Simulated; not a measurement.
Level of theory: DFT PBE, scalar-relativistic, plane waves, PAW. Settings: cutoff 420 eV, Γ-centred meshes spaced at most about 0.3 Å⁻¹, and about 0.25 Å⁻¹ or finer for metals (2π included), Gaussian smearing. No spin polarisation.

Energies over the elements count from the elements' standard structures at the same level, with no fitted energy shifts.

Temperature and zero-point effects are left out. Only the structures computed here compete, so a lower one can exist. The reference form of C is held partly by dispersion forces, which this level lacks.

A search for Y3C2 gave 4 distinct relaxed structures. Coordination counts C atoms around Y (those within 1.25 times the shortest such distance or 1.15 times the sum of covalent radii, 1.27 where that leaves under three). Cells relaxed within their symmetry can be saddle points.

Task: What is the best candidate for Y3C2?

Result: The one with space group P-3m1 (No. 164), reached from: anti-A-type sesquioxide type (P-3m1). It has a = 3.630 Å, c = 9.253 Å, 21.1 Å³/atom, no gap on the mesh. Y on a site of symmetry -3m has 6 C at 2.63 Å; around Y on a site of symmetry 3m lie 3 C at 2.39 Å; around C lie 3 Y at 2.39 Å and 3 Y at 2.63 Å. Its energy over the elements is −0.30 eV/atom. It lies below the elements, which doesn't yet make it stable against other compounds or structures. An observed structure of this formula, if there is one, may be missing.

```cif
data_structure
_symmetry_space_group_name_H-M 'P-3m1'
_symmetry_Int_Tables_number 164
_cell_length_a 3.6298
_cell_length_b 3.6298
_cell_length_c 9.2527
_cell_angle_alpha 90.000
_cell_angle_beta 90.000
_cell_angle_gamma 120.000
_cell_volume 105.58
loop_
_atom_site_label
_atom_site_type_symbol
_atom_site_symmetry_multiplicity
_atom_site_Wyckoff_symbol
_atom_site_fract_x
_atom_site_fract_y
_atom_site_fract_z
_atom_site_occupancy
Y1 Y 1 a 0.00000 0.00000 0.00000 1
Y2 Y 2 d 0.33333 0.66667 0.70415 1
C1 C 2 d 0.33333 0.66667 0.17257 1
```

Task: How much higher is the P-62m structure with 22.4 Å³/atom and coordination Y 4 (reached from: anti-La2O3 type (P321), changed on relaxing)?

Result: 0.39 eV/atom. It has no gap on its mesh.

Task: How much higher is the Pn-3m structure with 20.9 Å³/atom and coordination Y 4 (reached from: Mg3P2 type (Pn-3m))?

Result: 0.69 eV/atom. It has no gap on its mesh.
